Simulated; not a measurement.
**Kick test of a cell of ZnSe2**

It was reached by relaxing an invented guess, and it needn't be the stable form of this composition.

These are results of DFT PBE, scalar-relativistic, plane waves, PAW, not measurements. Plane waves to 420 eV, a k mesh through Γ of 4×4×4 on the computed 12-atom cell and Gaussian smearing (0.02 eV); no spin polarisation.

The cell below (12 atoms, space group Pa-3 (No. 205)) is relaxed within its symmetry.

```
Zn Se
1.0
     6.36279    0.00000    0.00000
     0.00000    6.36279    0.00000
     0.00000    0.00000    6.36279
Zn Se
4 8
Direct
  0.00000 0.50000 0.50000
  0.00000 0.00000 0.00000
  0.50000 0.50000 0.00000
  0.50000 0.00000 0.50000
  0.89136 0.10864 0.60864
  0.10864 0.89136 0.39136
  0.60864 0.60864 0.60864
  0.39136 0.39136 0.39136
  0.60864 0.89136 0.10864
  0.39136 0.10864 0.89136
  0.10864 0.60864 0.89136
  0.89136 0.39136 0.10864
```

For the test it was strained at random (σ = 1.5 % a component), the atoms were moved at random (σ = 0.05 Å), and all was relaxed again on a coarse 2×2×2 mesh (in the run’s order of axes) with 0.10 eV smearing, with no symmetry imposed.

**Question.** What happens?

**Answer.** It returns, within 1 meV/atom of the unmoved cell on that mesh and with the same symmetry when read at 0.1 Å (P1 at 0.01 Å, so small strains and shifts remain). So it is stable against the distortions that fit this cell and that this random move excites. Modes that don't fit the cell aren't tested.

Wall times with 12 atoms in the input, where recorded: PBE single point, 5.6 s; PBE cell relaxation (2 runs), 62 to 64 s each. They ran on one thread of Intel Xeon at 2.7 GHz. Launch command: `dft run input.yaml --threads 1 --pin off --max-ram 2560MiB --backend cpu --events-out ev --progress --plain --runs-dir out`. The times give a sense of scale, and aren't a controlled comparison. The hosts were shared, so the times are rough. The program was a development build.
